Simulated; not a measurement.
**Competing defect configurations in cubic perovskite NaTaO3, charge +2**

Calculated with an electronic-structure code (density functional theory, PAW, plane waves); no spin–orbit coupling unless a column names it. Supercell Na8Ta8O24Al, charge +2, a = 7.890 Å, b = 7.890 Å, c = 7.890 Å, α = 90.00°, β = 90.00°, γ = 90.00°, the single k point (¼, ¼, ¼). All starts hold the same atoms, so total energies compare directly. Each was relaxed with PBEsol in a fixed cell; other functionals are single points on PBEsol atoms.

Starts (places in fractions of the cell):
- start 1: an added Al started as a split pair with a Ta atom at (0.250, 0.250, 0.250)
- start 2: Al started on a Na site and Na started in the widest void, 1.97 Å apart at the start at (0.500, 0.500, 0.500; 0.250, 0.500, 0.500)
- start 3: Al started at a second open point at (0.500, 0.750, 0.500)
- start 4: an added Al started as a split pair with an O atom at (0.250, 0.250, 0.500)
- start 5: Al started in the widest void at (0.250, 0.500, 0.500)
- start 6: Al started midway between two neighbours at (0.375, 0.375, 0.500)
- start 7: Al started on a Ta site and Ta started in the widest void, 2.79 Å apart at the start at (0.250, 0.250, 0.250; 0.000, 0.250, 0.000)
- start 8: Al started on an O site and O started in the widest void, 1.97 Å apart at the start at (0.250, 0.250, 0.500; 0.000, 0.250, 0.500)

Problem. Which start is likely to end lowest, and by about how much?

Solution. PBEsol: start 3, start 5 (one structure), by 0.06 eV over the next; r²SCAN: start 3, start 5 (one structure), by 0.09 eV over the next.

```tsv
start	PBEsol energy above the lowest (eV)	r²SCAN energy above the lowest (eV)	moment (μB, PBEsol)	nearest atoms at the end (Å)
start 1	0.89	0.93	1.0	O 1.78, O 1.85, O 1.88, O 2.00
start 2	0.06	0.09	1.0	O 1.79, O 1.80, O 1.80, O 1.80
start 3	0.00	0.00	1.0	O 1.79, O 1.79, O 1.79, O 1.80
start 4	0.10	0.14	1.0	O 1.81, O 1.88, O 1.88, O 1.90
start 5	0.00	0.00	1.0	O 1.79, O 1.79, O 1.80, O 1.80
start 6	0.15	0.21	1.0	O 1.79, O 1.88, O 1.88, O 1.89
start 7	0.83	0.89	1.0	O 1.78, O 1.85, O 1.87, O 2.00
start 8	0.10	0.14	1.0	O 1.81, O 1.88, O 1.88, O 1.90
```

The functionals agree on the lowest. By r²SCAN the Boltzmann weight of the second against the lowest is about 0.4 at 1000 K, before site counts and vibrations. In start 1, start 2, start 7, start 8 an atom moved over 1.2 Å, so the end is another structure than the start's name says.

Nearest atoms count from the first placed atom, else from the first vacant site. Each end is a point of small forces, not tested as a minimum, and a lower structure may exist that no start reached. The ideal cubic host may itself distort, and open points of one kind can be equal by symmetry.

Wall time of the runs with 41 atoms in the input: r2SCAN single point (8 runs), 4.3 to 45 s each on 7 to 8 threads, plus one NVIDIA GB200 GPU for 4 of the runs; PBEsol relaxation (8 runs), 17 s to 2.6 min each on 7 to 8 threads, plus one NVIDIA GB200 GPU for 4 of the runs. They ran on 7 to 8 threads of Arm Neoverse V2, plus one NVIDIA GB200 GPU for 8 of the runs. Launch command of the longest: `dft run in.yaml --threads 7 --pin off --max-ram 13300MiB --runs-dir r --events-out ev --progress --plain`. This isn't a like-for-like benchmark. The machines were shared with other jobs. The program was a development build.
